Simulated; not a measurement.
Computed with DFT PBE, scalar-relativistic, plane waves, PAW. Settings: cutoff 420 eV, Γ-centred meshes spaced at most about 0.3 Å⁻¹, and about 0.25 Å⁻¹ or finer for metals (2π included), Gaussian smearing. No spin polarisation.

These are static total energies at zero pressure.

Two relaxed structures of Hf3Si2W:

A.

```
CELL_PARAMETERS angstrom
5.51525 0.00000 0.00000
-2.75762 4.77634 0.00000
0.00000 0.00000 4.39137
ATOMIC_POSITIONS crystal
Hf 0.50000 0.00000 0.50000
Hf 0.50000 0.50000 0.50000
Hf 0.00000 0.50000 0.50000
Si 0.33333 0.66667 0.00000
Si 0.66667 0.33333 0.00000
W 0.00000 0.00000 0.00000
```

B.

```
CELL_PARAMETERS angstrom
3.83095 0.00000 0.00000
0.00000 3.83095 0.00000
0.00000 0.00000 7.37212
ATOMIC_POSITIONS crystal
Hf 0.50000 0.50000 0.00000
Hf 0.00000 0.50000 0.36304
Hf 0.50000 0.00000 0.63696
Si 0.00000 0.50000 0.73642
Si 0.50000 0.00000 0.26358
W 0.00000 0.00000 0.00000
```

Question: Which is lower in energy, and by how much?

Answer: B is lower, by 0.98 eV/atom. A has space group P6/mmm (No. 191), 19.3 Å³/atom and no gap on its mesh; B has space group P-4m2 (No. 115), 18.0 Å³/atom and no gap. Counting Si atoms around Hf and W (those within 1.25 times the shortest such distance or 1.15 times the sum of covalent radii, 1.27 where that leaves under three; a slash parts the counts of unlike sites), A has Hf 4, W 6 and B has Hf 4/5, W 4. The denser one is the lower, and pressure would at first widen the difference. In A, around Hf lie 4 Si at 2.71 Å, 4 Hf at 2.76 Å and 4 W at 3.52 Å; Si is surrounded by 6 Hf at 2.71 Å, 3 W at 3.18 Å and 3 Si at 3.18 Å; W has 6 Si at 3.18 Å and 12 Hf at 3.52 Å. In B, Hf on a site of symmetry -4m2 is surrounded by 4 W at 2.71 Å, 4 Si at 2.73 Å, 4 Hf at 3.29 Å and 4 Hf at 3.83 Å; Si has 2 W at 2.73 Å and 7 Hf at 2.73–2.81 Å; W has 4 Hf at 2.71 Å, 4 Si at 2.73 Å and 4 Hf at 3.29 Å; 1 more site not described. Both come from invented guesses.

These runs have no spin–orbit coupling, which can matter for Hf and W. Cells relaxed within their symmetry can be saddle points.
